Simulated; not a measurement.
# A free layer of SiTe2

An exercise on one series of results from a longer session: the logs are not shown, and one member is left open.

Computed with an electronic-structure code (DFT PBE+D3(BJ), scalar-relativistic, plane waves, PAW, unless a step's input says otherwise).

2 further runs of the same task are left out: 2 set aside as unsound or not needed.

### The system as given

It takes space group P-6m2 (No. 187, hexagonal). Conventional cell: a = 3.517 Å, b = 3.517 Å, c = 32.000 Å, α = 90.00°, β = 90.00°, γ = 120.00°. Si (site symmetry -6m2) is surrounded by 6 Te at 2.79 Å. Te (site symmetry 3m) is surrounded by 3 Si at 2.79 Å.

Coordinates:

```
CELL_PARAMETERS angstrom
3.51714 0.00000 0.00000
-1.75857 3.04593 0.00000
0.00000 0.00000 32.00000
ATOMIC_POSITIONS crystal
Si 0.00000 0.00000 0.50000
Te 0.33333 0.66667 0.55975
Te 0.33333 0.66667 0.44025
```

This is the layer as relaxed in an earlier run (-14595.8223 eV a cell), work function 4.67 eV.

Set-up of the first run:

The sheet is isolated along c: the input cuts the Coulomb interaction between periodic copies.

File input.yaml:

```yaml
crystal:
  lattice:
    - [3.5171390394, 0.0, 0.0]
    - [-1.7585695197, 3.0459317567, 0.0]
    - [0.0, 0.0, 32.0]
  atoms:
    - { symbol: Si, position: [0.0, 0.0, 0.5] }
    - { symbol: Te, position: [0.3333333333, 0.6666666667, 0.5597491178] }
    - { symbol: Te, position: [0.3333333333, 0.6666666667, 0.4402508822] }
  periodic: [true, true, false]
basis:
  ecutwfc: 420
kpoints:
  mp_grid: { grid: [15, 15, 1] }
  band_path:
    path:
      - [0, 0, 0]
      - [0.5, 0, 0]
      - [0.333333333333, 0.333333333333, 0]
      - [0, 0, 0]
    npoints: 16
hamiltonian:
  xc: pbe
  dispersion: d3bj
scf:
  occupations: { method: gaussian, width: 0.1 }
output:
  forces: true
  stress: true
  eigenvalues: true
  populations: true
  dos: { projected: true, de: 0.02, nscf_kmesh: { grid: [30, 30, 1] } }
  bader: true
```

Among the steps run: Bands, density of states and charges of the sheet; Biaxial strain: +2 %; Biaxial strain: -2 %; Biaxial strain: +4 %; -4 % Biaxial strain; +7 % Biaxial strain.

One of the session's tables, all rows but one given; the rest of the session is left out.

It belongs to the step «The sheet under biaxial strain». 

| strain (%) | energy (meV/cell) | thickness (Å) |
| --- | --- | --- |
| -4 | 117.1 | 3.873 |
| -2 | 24.2 | 3.854 |
| 0 | 0.0 | 3.824 |
| +2 | 15.7 | 3.757 |
| +4 | ? | ? |
| +7 | 207.7 | 3.618 |

Q: Estimate the row for strain (%) = +4 from the others.

Worked estimate for «energy (meV/cell)». A straight line through the neighbours (2, 15.7) and (7, 207.7) gives 15.7 + (207.7 − 15.7) × (4 − 2) / (7 − 2) = 92.5; a parabola fitted to 3 rows on both sides gives 66.3.

As computed: energy (meV/cell): 74.6; thickness (Å): 3.728. In «energy (meV/cell)» the line misses by +17.9 and the parabola by -8.3.

Caveats from the session: Warnings in the runs' records: stress scf threshold loose.

Cost: 8 of the runs behind this (inputs of 3 atoms) took 59 s to 2.2 min of wall time each (median 1.7 min), on one thread of Arm Neoverse V2 (where recorded). Among them: PBE+D3(BJ) cell relaxation, 59 s; PBE+D3(BJ) relaxation (5 runs), 71 s to 2 min each; PBE+D3(BJ) single point, 2.2 min. The times give a sense of scale, and aren't a controlled comparison. Some hosts were shared with other jobs. The program was a development build.
